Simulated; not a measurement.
**4 guesses for ScAl₂N₃ and where they end**

Theory: DFT PBE, scalar-relativistic, plane waves, PAW. Settings: cutoff 420 eV, Γ-centred meshes spaced at most about 0.3 Å⁻¹, and about 0.25 Å⁻¹ or finer for metals (2π included), Gaussian smearing. Collinear spin in cells that started with moments and kept them past the coarse steps, no spin elsewhere.

Each guess was relaxed in cell and atoms at zero pressure, within the symmetry of its start. All energies are static (0 K, no zero-point motion). Coordination counts N atoms around Al and Sc (those within 1.25 times the shortest such distance or 1.15 times the sum of covalent radii, 1.27 where that leaves under three; a plus sign parts nearer from farther groups; the shortest distance is added where it exceeds 1.18 times the sum of covalent radii).

```csv
guess,made from,start group,V start (Å³/atom),end group,V end (Å³/atom),coordination at the end,gap on mesh (eV),E over the lowest end (meV/atom)
1,HoSi2Rh3 type,P6/mmm,13.3,P6/mmm,10.6,"Sc 12 from 2.9 Å, Al 6",0,121
2,Ho2AlFe3 type,R-3m,13.9,R-3m,14.5,"Sc 6, Al 3",0,0
3,random cell,P6/mmm,16.0,P6/mmm,11.9,"Sc 2+6, Al 2",0,380
4,random cell,P6/mmm,16.0,?,?,?,?,?
```

Guess 4 as it starts:

```cif
data_structure
_symmetry_space_group_name_H-M 'P6/mmm'
_symmetry_Int_Tables_number 191
_cell_length_a 4.5933
_cell_length_b 4.5933
_cell_length_c 5.2632
_cell_angle_alpha 90.000
_cell_angle_beta 90.000
_cell_angle_gamma 120.000
_cell_volume 96.17
loop_
_atom_site_label
_atom_site_type_symbol
_atom_site_symmetry_multiplicity
_atom_site_Wyckoff_symbol
_atom_site_fract_x
_atom_site_fract_y
_atom_site_fract_z
_atom_site_occupancy
Sc1 Sc 1 a 0.00000 0.00000 0.00000 1
Al1 Al 2 c 0.33333 0.66667 0.00000 1
N1 N 2 d 0.33333 0.66667 0.50000 1
N2 N 1 b 0.00000 0.00000 0.50000 1
```

**Question.** Fill in the missing row: what does this guess relax into, and where does it rank?

**Answer.** It ends in space group P6/mmm (No. 191), with a = 7.453 Å, c = 3.523 Å, 28.2 Å³/atom and no gap. It lies 0.96 eV/atom over the lowest end, above guess 3 and so the highest of the set. Counting N atoms around Al and Sc, this end has Sc 2, Al 2 and the lowest (guess 2) has Sc 6, Al 3.

```xyz
6
Lattice="7.4526 0.0000 0.0000 -3.7263 6.4541 0.0000 0.0000 0.0000 3.5231" Properties=species:S:1:pos:R:3 pbc="T T T"
Sc    0.0000    0.0000    0.0000
Al    0.0000    4.3028    0.0000
Al    3.7263    2.1514    0.0000
N     0.0000    4.3028    1.7616
N     3.7263    2.1514    1.7616
N     0.0000    0.0000    1.7616
```

The zero of energy is the elements' standard structures at the same level (N₂ as a molecule); no fitted shifts are applied.

**Question.** Is the lowest end bound against the elements?

**Answer.** Yes: its formation energy is −0.35 eV/atom. Whether it is stable depends on the other phases of the system, which aren't compared here.

Weakly bound directions are ill-defined at this level, which has no dispersion term (P6/mmm at 28.2 Å³/atom), and this can change margins and order among such cells. The zero gap of P6/mmm at 28.2 Å³/atom may come from the functional, which often closes small gaps. Cells relaxed within their symmetry can be saddle points. A lower structure may well exist outside this small set. Some structure types and database cells were kept out of the candidates from the start, so a known form may be missing.

Time and hardware: 4 of the runs behind this (PBE cell relaxation; inputs of 6 atoms) needed 87 s to 5.2 min of wall time each, on one thread of Intel Xeon at 2.5 GHz (Skylake/Cascade Lake). Launch command: `dft run input.yaml --threads 1 --pin off --max-ram 2560MiB --backend cpu --events-out ev --progress --plain --runs-dir out`. The hosts were shared, so the times are rough. The program was a development build.
